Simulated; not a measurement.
## From formation energies to a reaction energy: MgZn3O4

These are results of DFT PBE, scalar-relativistic, plane waves, PAW, not measurements. Settings: cutoff 420 eV, Γ-centred meshes spaced at most about 0.3 Å⁻¹ (2π included), Gaussian smearing. No spin polarisation.

Energies over the elements count from the elements' standard structures at the same level (O₂ as a molecule), with no fitted energy shifts.

All energies are static (0 K, no zero-point motion).

A trial structure of MgZn3O4 (reached from: Mg and Zn ordered on zinc blende sites; relaxed: space group P-43m (No. 215), a = 4.613 Å) has a formation energy of -1.718 eV/atom. At its composition the lowest mixture among the elements and 18 reference phases computed alike (known compounds that weren't computed, and may change it: Mg21Zn25, Mg4Zn7) consists of these:

```csv
phase,source,ΔE_f (eV/atom)
MgO (Fm-3m),Materials Project,-2.685
ZnO (P6_3mc),Materials Project,-1.424
```

Question: Write the balanced decomposition and find its energy per atom, per formula unit and per mole of formula units.

Answer: Balancing Mg, Zn and O gives MgZn3O4 → MgO + 3 ZnO. The left side holds 8 atoms, and the products take 2/8 (MgO) and 6/8 (ZnO) of them. The mixture therefore lies at 2/8 × (-2.685) + 6/8 × (-1.424) = -1.739 eV/atom. The reaction energy is -1.739 − (-1.718) = -0.021 eV/atom. Times 8 atoms that is -0.168 eV per MgZn3O4, and times 96.485 it is -16 kJ per mole of MgZn3O4. Decomposition is downhill, so the trial structure is unstable against this mixture. A margin this small is within the errors of the functional.
